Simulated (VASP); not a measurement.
**RbCl (rocksalt), PBEsol relaxation of cell and atoms: the unnamed code's output and VASP's**

Start cell

```cif
data_structure
_symmetry_space_group_name_H-M 'P 1'
_symmetry_Int_Tables_number 1
_cell_length_a 4.7350
_cell_length_b 4.7350
_cell_length_c 4.7350
_cell_angle_alpha 60.000
_cell_angle_beta 60.000
_cell_angle_gamma 60.000
_cell_volume 75.07
loop_
_atom_site_label
_atom_site_type_symbol
_atom_site_fract_x
_atom_site_fract_y
_atom_site_fract_z
_atom_site_occupancy
Rb1 Rb 0.00000 0.00000 0.00000 1
Cl1 Cl 0.50000 0.50000 0.50000 1
```

The unnamed code printed

```
basis re-selected at this cell: Δ(F+E_penalty+E_count) = +2.735e-5 eV, ΔP = -0.000 GPa vs the last step (what re-selecting the basis moved, of the pressure what is left beyond the Pulay correction that the steps carried, after the strain that the cell walked since its last selection, with what the two solves' SCF thresholds leave and, on support functions, any second-order correction that the steps lacked; it is no measure of the basis error at this ecutwfc). This SCF's stress stands 9.13e-3 GPa from its target on what of the cell is left free (relax.cell.stress_tol is 5.00e-2 GPa) and its largest allowed force component is 1.18e-29 eV/Å (relax.f_tol is 5.00e-3 eV/Å): within both
SCF converged after 4 iterations
Free energy (F): -4281.682218 eV
Harris-Foulkes:  -4281.682218 eV  (|F-HF|=1.64e-11)
Internal energy: -4281.682218 eV  (E = F + TS)
E sigma→0 (E₀):  -4281.682218 eV
Fermi energy:    3.501086 eV
--- Per-component energies (eV) ---
  E_band       = -104.835748
  E_kinetic    = 354.478277
  E_local      = -803.366999  (includes V_loc(G=0)·N_el)
  E_nonlocal   = 203.577770
  E_hartree    = 217.250983
  E_xc         = -235.954407
  E_vxc        = -258.572180  (∫ρ·V_xc dr)
  E_paw        = -3211.084351  (= ΣΔE_a)
  E_vpaw       = -35.454683  (= ΣTr[D̂ρ^β])
  E_aug_tail   = 0.000093  (compensation charges beyond the density's cutoff)
  E_ewald      = -806.785687
  E_core_change = 0.202103  (= ΣΔE_core)
  E_smearing   = -0.000000  (= −TS)
  E_closure    = 0.000000  (closes the sum)
  Σ components = -4281.682218   (vs F -4281.682218, Δ=0.00e0)
--- Forces (eV/Å), atoms counted from 1 ---
  atom   1  Rb    -0.00000000     0.00000000    -0.00000000
  atom   2  Cl     0.00000000    -0.00000000    -0.00000000
  max |Σ_I F_I| component: 1.84e-29 eV/Å
--- Stress (GPa, compression-positive) ---
       -0.009128      -0.000000      -0.000000
       -0.000000      -0.009128      -0.000000
       -0.000000      -0.000000      -0.009128
  P = ⅓ Tr σ = -0.0091 GPa (-0.091 kbar)
--- Relaxed structure (4 steps of the walk, 4 accepted, 1 SCFs on fresh bases) ---
  F+E_penalty+E_count = -4281.68221839 eV   max|allowed force component| = 1.183e-29 eV/Å   (the final SCF, on the basis selected at the relaxed cell)
  cell:  # Å, volume = 70.0719 Å³
    - [-9.235361809623249e-35, 3.272186573436017, 3.272186573436017]
    - [3.272186573436017, 5.82783176262433e-34, 3.272186573436017]
    - [3.272186573436017, 3.272186573436017, 3.1846075205597454e-35]
  atoms:
    - { symbol: Rb, position: [4.434023621753665e-35, -3.3554773353719407e-35, -2.8761234303137094e-35] }
    - { symbol: Cl, position: [0.49999999999999994, 0.49999999999999994, 0.49999999999999994] }
```

Datasets and cutoffs are each program's own. VASP's cell holds 16 valence electrons and the unnamed code's 16.

Task: What does VASP give for the same cell and level of theory?

Result: relaxed cell vector lengths 4.631, 4.631, 4.631 Å; relaxed cell volume 70.22 Å³.

From OUTCAR

```
k-points           NKPTS =     16   k-points in BZ     NKDIM =     16   number of bands    NBANDS=     15

   NELECT =      16.0000    total number of electrons

   dimension x,y,z NGX =    40 NGY =   40 NGZ =   40
   dimension x,y,z NGXF=    80 NGYF=   80 NGZF=   80

  energy-cutoff  :      600.00
  volume of cell :       70.22
      direct lattice vectors                 reciprocal lattice vectors
     0.000000000  3.274565453  3.274565453    -0.152692016  0.152692016  0.152692016
     3.274565453  0.000000000  3.274565453     0.152692016 -0.152692016  0.152692016
     3.274565453  3.274565453  0.000000000     0.152692016  0.152692016 -0.152692016

 k-points in reciprocal lattice and weights: KPOINTS created by Atomic Simulation Env
   0.00000000  0.00000000  0.00000000       0.005
   0.16666667  0.00000000  0.00000000       0.037
   0.33333333  0.00000000  0.00000000       0.037
   0.50000000  0.00000000  0.00000000       0.019
   0.16666667  0.16666667  0.00000000       0.028
   0.33333333  0.16666667  0.00000000       0.111
   0.50000000  0.16666667  0.00000000       0.111
  -0.33333333  0.16666667  0.00000000       0.111
   ...

 E-fermi :  -1.4228

 k-point     1 :       0.0000    0.0000    0.0000
  band No.  band energies     occupation
      1     -25.7384      2.00000
      2     -13.8782      2.00000
      3      -9.7983      2.00000
      4      -9.7983      2.00000
      5      -9.7983      2.00000
      6      -1.8962      2.00000
      7      -1.8962      2.00000
      8      -1.8962      2.00000
      9       2.9896      0.00000
     10       6.0164      0.00000
     11       6.0164      0.00000
     12       6.0164      0.00000
     13       7.0070      0.00000
     14       7.0070      0.00000
     15      10.0583      0.00000

 k-point     2 :       0.1667    0.0000    0.0000
  band No.  band energies     occupation
      1     -25.7340      2.00000
      2     -13.8956      2.00000
      3      -9.8016      2.00000
      4      -9.8016      2.00000
      5      -9.7905      2.00000
      6      -2.1696      2.00000
      7      -1.9921      2.00000
      8      -1.9921      2.00000
      9       3.6277      0.00000
     10       5.8339      0.00000
     11       6.3690      0.00000
     12       6.3690      0.00000
     13       7.4277      0.00000
     14       7.4277      0.00000
     15      11.1513      0.00000

 k-point     3 :       0.3333    0.0000    0.0000
  band No.  band energies     occupation
      1     -25.7252      2.00000
      2     -13.9300      2.00000
      3      -9.8080      2.00000
      4      -9.8080      2.00000
      5      -9.7753      2.00000
      6      -2.6171      2.00000
      7      -2.1726      2.00000
      8      -2.1726      2.00000
      9       4.9807      0.00000
     10       5.8305      0.00000
     11       7.3444      0.00000
     12       7.3444      0.00000
     13       8.4895      0.00000
     14       8.4895      0.00000
     15      10.9846      0.00000

 k-point     4 :       0.5000    0.0000    0.0000
  band No.  band energies     occupation
      1     -25.7208      2.00000
      2     -13.9470      2.00000
      3      -9.8111      2.00000
      4      -9.8111      2.00000
      5      -9.7680      2.00000
      6      -2.8090      2.00000
      7      -2.2579      2.00000
      8      -2.2579      2.00000
      9       5.7488      0.00000
     10       6.0217      0.00000
     11       8.2446      0.00000
     12       8.2446      0.00000
     13       9.4146      0.00000
     14       9.4146      0.00000
     15      10.1848      0.00000

 k-point     5 :       0.1667    0.1667    0.0000
  band No.  band energies     occupation
      1     -25.7326      2.00000
      2     -13.8927      2.00000
      3      -9.8256      2.00000
      4      -9.8256      2.00000
      5      -9.7736      2.00000
      6      -2.2983      2.00000
      7      -1.9370      2.00000
      8      -1.9370      2.00000
      9       3.7315      0.00000
     10       5.3465      0.00000
     11       6.7394      0.00000
     12       6.7394      0.00000
     13       7.2390      0.00000
     14       7.8167      0.00000
     15      11.4349      0.00000

 k-point     6 :       0.3333    0.1667    0.0000
  band No.  band energies     occupation
      1     -25.7254      2.00000
      2     -13.9040      2.00000
      3      -9.8427      2.00000
      4      -9.8398      2.00000
      5      -9.8050      2.00000
      6      -2.5085      2.00000
      7      -2.0923      2.00000
      8      -2.0424      2.00000
      9       4.7303      0.00000
     10       5.1813      0.00000
     11       7.4966      0.00000
     12       7.6942      0.00000
     13       7.8483      0.00000
     14       8.5221      0.00000
     15      10.9456      0.00000

 ...

  Total       -0.0013942     -0.0013942     -0.0013942      0.0000000      0.0000000      0.0000000
  in kB       -0.0318077     -0.0318077     -0.0318077      0.0000000      0.0000000      0.0000000
  external PRESSURE =      -0.0318077 kB  Pullay stress =       0.0000000 kB

 POSITION                                       TOTAL-FORCE (eV/Angst)
 -----------------------------------------------------------------------------------
      0.00000      0.00000      0.00000        -0.000000      0.000000     -0.000000
      3.27457      3.27457      3.27457         0.000000     -0.000000      0.000000
 -----------------------------------------------------------------------------------
    total drift:                                0.000000     -0.000000      0.000000

  FREE ENERGIE OF THE ION-ELECTRON SYSTEM (eV)
  ---------------------------------------------------
  free  energy   TOTEN  =        -6.8946091969 eV

  energy  without entropy=       -6.8946091969  energy(sigma->0) =       -6.89460920
```

Cost: the PBEsol relaxation behind this (2 atoms in its input) needed 30 s on one MPI rank of Intel Xeon Platinum 8488C. The command was `mpirun -np 1 vasp_std`. The host was shared with other jobs.
